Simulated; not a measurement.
Here is an unrelaxed guess for ZnGa₂O₂.

```
Zn Ga O
1.0
     4.45392    0.00000    0.00000
    -2.22696    3.85721    0.00000
     0.00000    0.00000    4.68153
Zn Ga O
1 2 2
Direct
  0.00000 0.00000 0.00000
  0.33333 0.66667 0.50000
  0.66667 0.33333 0.50000
  0.00000 0.00000 0.61459
  0.00000 0.00000 0.38541
```

All numbers below come from an electronic-structure code, DFT PBE, scalar-relativistic, plane waves, PAW. Settings: cutoff 420 eV, Γ-centred mesh 6×6×4 on the computed 5-atom cell, Gaussian smearing of 0.10 eV; no spin polarisation.

Formation energies are uncorrected and refer to the elements' standard structures at the same level (O₂ as a molecule).

Task: Estimate its pressure, forces and energy as it stands.

Result: The pressure is 32.7 GPa (the mean over three directions, positive in compression), the largest force is 25.33 eV/Å, and the energy is +1.22 eV/atom against the elements. The shortest distance is 1.07 Å, so close that the PAW spheres overlap strongly and these values are rough.

Task: Is it a good guess?

Result: A poor one: relaxing gains about 1.5 eV/atom (the start's value is from the coarse mesh, so the gain is rough) in 18 ionic steps and ends at −0.32 eV/atom on the finer mesh. The symmetry stays P6/mmm (No. 191). The volume per atom grows by 23.2 %, from 16.1 to 19.8 Å³. The shortest distance goes from 1.07 Å (O–O) to 1.77 Å (Zn–O). The ratio c/a of the conventional cell changes by a factor of 1.38. Conventional cell: a = 4.283 Å, c = 6.235 Å. Zn is surrounded by 2 O at 1.77 Å; around Ga lie 3 Ga at 2.47 Å and 6 O at 2.82 Å; around O lie 1 Zn at 1.77 Å, 1 O at 2.70 Å and 6 Ga at 2.82 Å.

The last run used a 12×12×6 mesh (in the run's order of axes) for its 5-atom cell and Gaussian smearing of 0.10 eV. Weakly bound directions are ill-defined at this level, which has no dispersion term. The relaxation can't lower the symmetry of the start, and the grade says only how near the guess is to its own end. A structure relaxed within its symmetry needn't be a true minimum. Another cell of ZnGa2O2 relaxed alike, in I4/mcm, lies 216 meV/atom lower, so this cell isn't the stable form at this level.

Wall time of the runs, where recorded: PBE single point (3 runs, 5 atoms), 3.5 to 17 s each; PBE cell relaxation (3 runs, 5 to 10 atoms), 53 s to 7.9 min each. They ran on one thread of Intel Xeon at 2.7 GHz. Launch command: `dft run input.yaml --threads 1 --pin off --max-ram 2560MiB --backend cpu --events-out ev --progress --plain --runs-dir out`. The times give a sense of scale, and aren't a controlled comparison. The hosts were shared with other jobs. The program was a development build.
